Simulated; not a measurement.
This Ta4Ge structure is the end of a relaxation. The cell was found from a proposed guess, not taken from experiment.

Computed with an electronic-structure code, DFT PBE, scalar-relativistic, plane waves, PAW. Cutoff 420 eV, Γ-centred mesh, Gaussian smearing, no spin polarisation.

```yaml
crystal:
  lattice:
    - [-3.57948, 3.57948, 1.74213]
    - [3.57948, -3.57948, 1.74213]
    - [3.57948, 3.57948, -1.74213]
  atoms:
    - { symbol: Ta, position: [0.40705, 0.79930, 0.20635] }
    - { symbol: Ta, position: [0.59295, 0.20070, 0.79365] }
    - { symbol: Ta, position: [0.20070, 0.40705, 0.60776] }
    - { symbol: Ta, position: [0.79930, 0.59295, 0.39224] }
    - { symbol: Ge, position: [0.00000, 0.00000, 0.00000] }
```

Energies over the elements count from the elements' standard structures at the same level, with no fitted energy shifts.

Question: Find its symmetry and describe it.

Answer: I4/m (No. 87), with Ta and Ge ordered on bcc sites. Conventional cell: a = 7.159 Å, c = 3.484 Å. Around Ta lie 6 Ta at 2.84–2.93 Å, 2 Ge at 2.84 Å, 3 Ta at 3.17 Å, 1 Ge at 3.25 Å and 2 Ta at 3.48 Å; Ge is surrounded by 8 Ta at 2.84 Å, 4 Ta at 3.25 Å and 2 Ge at 3.48 Å.

Question: How far does it lie from the elements in energy?

Answer: −0.07 eV/atom.

Question: Is it a metal?

Answer: Yes, bands cross the Fermi level on the 10×10×10 mesh.

The last run used a 10×10×10 mesh for its 5-atom cell and Gaussian smearing of 0.10 eV. These runs have no spin–orbit coupling, which can matter for Ta. A structure relaxed within its symmetry needn't be a true minimum. Another cell of the same search, in I4/mmm, lies 86 meV/atom lower, so this cell isn't the stable form at this level.

Cost: 3 of the runs behind this (PBE cell relaxation; inputs of 5 atoms) needed 1.7 to 3.6 min of wall time each, on one thread of AMD EPYC 7R43 (Zen 3). Launch command: `dft run input.yaml --threads 1 --pin off --max-ram 2560MiB --backend cpu --events-out ev --progress --plain --runs-dir out`. The hosts were shared, so the times are rough. The program was a development build.
